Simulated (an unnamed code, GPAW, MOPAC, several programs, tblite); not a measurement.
# What each method gives for SnI₂ (2H monolayer)

SnI₂ as a 2H monolayer, relaxed with r2SCAN in the unnamed code, was computed with several methods. In-plane lattice: a = 4.375 Å, b = 4.375 Å, γ = 120.0°; thickness between the outer nuclei 4.03 Å. Around Sn lie 6 I at 3.23 Å; around I lie 3 Sn at 3.23 Å. (Calculated; spin-unpolarised; the phase may be known or hypothetical.)

```xyz
3
Lattice="4.3750 0.0000 0.0000 -2.1875 3.7889 0.0000 0.0000 0.0000 31.0098" Properties=species:S:1:pos:R:3 pbc="T T F"
Sn    0.0000    2.5259    9.0000
I     2.1875    1.2630   11.0158
I     2.1875    1.2630    6.9842
```
Periodic in the plane only; c spans the vacuum.

Gaps and times are for a single point on this cell. Times are rough, from shared hosts (Arm Neoverse V2), and each method has its own mesh and cell size. PM6 (MOPAC), PM7 (MOPAC), GFN1-xTB (tblite), GFN2-xTB (tblite) treat a cluster of cells at its zone centre, which samples few k points: where these miss a band edge, the gap comes out too large for that reason alone. Gaps from k meshes are read at a limited set of points (mesh, symmetry points, PBE's band edges), so each method's own least gap may be somewhat smaller. xTB and the PM methods were fitted mostly to molecules, and can miss a solid's gap by electronvolts. Minimal bases can be far off for gaps. GLLB-SC's gap includes the derivative discontinuity. d marks a direct gap, i an indirect one (no mark: not told apart).

```csv
method,kind,gap (eV),atoms computed,processor time
PM7 (MOPAC),semi-empirical,6.78,27,–
GFN1-xTB (tblite),tight binding,3.89,27,–
GFN2-xTB (tblite),tight binding,3.98,27,–
PM6 (MOPAC),semi-empirical,5.69,27,–
PBE/single zeta (GPAW),small basis,2.19 i,3,–
light PBE (260 eV and a coarse mesh),light plane-wave,2.08 i,3,8.3 s
PBE,semilocal,2.07 i,3,15 s
r2SCAN,semilocal,2.23 i,3,41 s
GLLB-SC (GPAW),model potential,3.29,3,–
```

Against r2SCAN (2.23 eV) and with closed or daggered gaps left aside, the nearest gap at the points sampled is that of PBE/single zeta (GPAW) (-0.04 eV) and the farthest that of PM7 (MOPAC) (+4.55 eV). r2SCAN is only a yardstick of convenience: semilocal gaps usually lie below measured ones, which GLLB-SC and hybrids aim to mend.

Spin-orbit coupling is left out, which matters wherever the heavy atoms make up the band edges.
